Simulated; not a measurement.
## Forms of Be3ZnSe4: one energy to predict

Method: DFT PBE, scalar-relativistic, plane waves, PAW. Settings: cutoff 420 eV, Γ-centred meshes spaced at most about 0.3 Å⁻¹ (2π included), Gaussian smearing. No spin polarisation.

All energies are static (0 K, no zero-point motion). Rows are sorted by volume; energies count from the lowest form computed. Coordination counts Se atoms around Be and Zn (those within 1.25 times the shortest such distance or 1.15 times the sum of covalent radii).

| row | form | source | atoms | coordination | V (Å³/atom) | gap on mesh (eV) | ΔE (meV/atom) |
| --- | --- | --- | --- | --- | --- | --- | --- |
| 1 | Pmn2_1 | invented | 16 | Be 4, Zn 4 | 18.8 | 2.86 | 0 |
| 2 | I-42m | invented | 8 | Be 4, Zn 4 | 18.8 | 2.74 | 0 |
| 3 | P-4m2 | invented | 8 | Be 4, Zn 4 | 18.8 | 2.60 | 6 |
| 4 | P-43m | invented | 8 | Be 4, Zn 4 | 18.8 | 2.75 | 11 |
| 5 | R3m | invented | 8 | Be 4, Zn 4 | 18.9 | 2.25 | 19 |
| 6 | Amm2 | invented | 8 | Be 4, Zn 4 | 18.9 | 2.47 | ? |

The cell of row 6:

```cif
data_structure
_symmetry_space_group_name_H-M 'Amm2'
_symmetry_Int_Tables_number 38
_cell_length_a 3.7552
_cell_length_b 7.5281
_cell_length_c 10.6758
_cell_angle_alpha 90.000
_cell_angle_beta 90.000
_cell_angle_gamma 90.000
_cell_volume 301.80
loop_
_atom_site_label
_atom_site_type_symbol
_atom_site_symmetry_multiplicity
_atom_site_Wyckoff_symbol
_atom_site_fract_x
_atom_site_fract_y
_atom_site_fract_z
_atom_site_occupancy
Be1 Be 4 d 0.00000 0.25072 0.12525 1
Be2 Be 2 b 0.50000 0.50000 0.37473 1
Zn1 Zn 2 b 0.50000 0.50000 0.87340 1
Se1 Se 2 a 0.00000 0.50000 0.50006 1
Se2 Se 4 e 0.50000 0.73702 0.24362 1
Se3 Se 2 a 0.00000 0.50000 0.01409 1
```

Task: Estimate the missing energy, and say where the row ranks.

Result: 17 meV/atom, which puts it above row 4 and level, within the accuracy, with row 5. Counting Se atoms around Be and Zn, row 6 and the lowest form (row 2) both have Be 4, Zn 4.

An observed structure of this formula, if there is one, may be missing.

Kohn–Sham gaps at this level usually fall short of measured ones. Cells relaxed within their symmetry can be saddle points. Some structure types and database cells were kept out of the candidates from the start, so a known form may be missing.
